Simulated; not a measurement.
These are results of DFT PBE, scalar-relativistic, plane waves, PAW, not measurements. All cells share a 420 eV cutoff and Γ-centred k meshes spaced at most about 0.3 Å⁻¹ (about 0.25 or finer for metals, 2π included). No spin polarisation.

All energies are static (0 K, no zero-point motion).

Problem. Order these relaxed structures of Sc3NbO2 by energy, lowest first, with the energy over the lowest of them.
A.

```cif
data_structure
_symmetry_space_group_name_H-M 'P-3m1'
_symmetry_Int_Tables_number 164
_cell_length_a 3.1393
_cell_length_b 3.1393
_cell_length_c 10.1759
_cell_angle_alpha 90.000
_cell_angle_beta 90.000
_cell_angle_gamma 120.000
_cell_volume 86.85
loop_
_atom_site_label
_atom_site_type_symbol
_atom_site_symmetry_multiplicity
_atom_site_Wyckoff_symbol
_atom_site_fract_x
_atom_site_fract_y
_atom_site_fract_z
_atom_site_occupancy
Sc1 Sc 2 d 0.66667 0.33333 0.23909 1
Sc2 Sc 1 b 0.00000 0.00000 0.50000 1
Nb1 Nb 1 a 0.00000 0.00000 0.00000 1
O1 O 2 d 0.66667 0.33333 0.62264 1
```

B.

```cif
data_structure
_symmetry_space_group_name_H-M 'P6/mmm'
_symmetry_Int_Tables_number 191
_cell_length_a 6.1070
_cell_length_b 6.1070
_cell_length_c 2.7668
_cell_angle_alpha 90.000
_cell_angle_beta 90.000
_cell_angle_gamma 120.000
_cell_volume 89.37
loop_
_atom_site_label
_atom_site_type_symbol
_atom_site_symmetry_multiplicity
_atom_site_Wyckoff_symbol
_atom_site_fract_x
_atom_site_fract_y
_atom_site_fract_z
_atom_site_occupancy
Sc1 Sc 3 g 0.50000 0.50000 0.50000 1
Nb1 Nb 1 a 0.00000 0.00000 0.00000 1
O1 O 2 c 0.66667 0.33333 0.00000 1
```

Solution. A (0 meV/atom), B (353 meV/atom). Forms: A P-3m1; B P6/mmm. Counting O atoms around Nb and Sc (those within 1.25 times the shortest such distance or 1.15 times the sum of covalent radii; a plus sign parts nearer from farther groups; the shortest distance is added where it is long for a bond; a slash parts the counts of unlike sites): A has Sc 3/6, Nb 6+6 from 4.2 Å; B has Sc 4, Nb 6 from 3.5 Å. Both come from invented guesses.

A magnetic state wasn't ruled out in cells without spin, among them P-3m1, P6/mmm. Cells relaxed within their symmetry can be saddle points. Some candidate types were left out of the draw beforehand, so a known form may be missing.
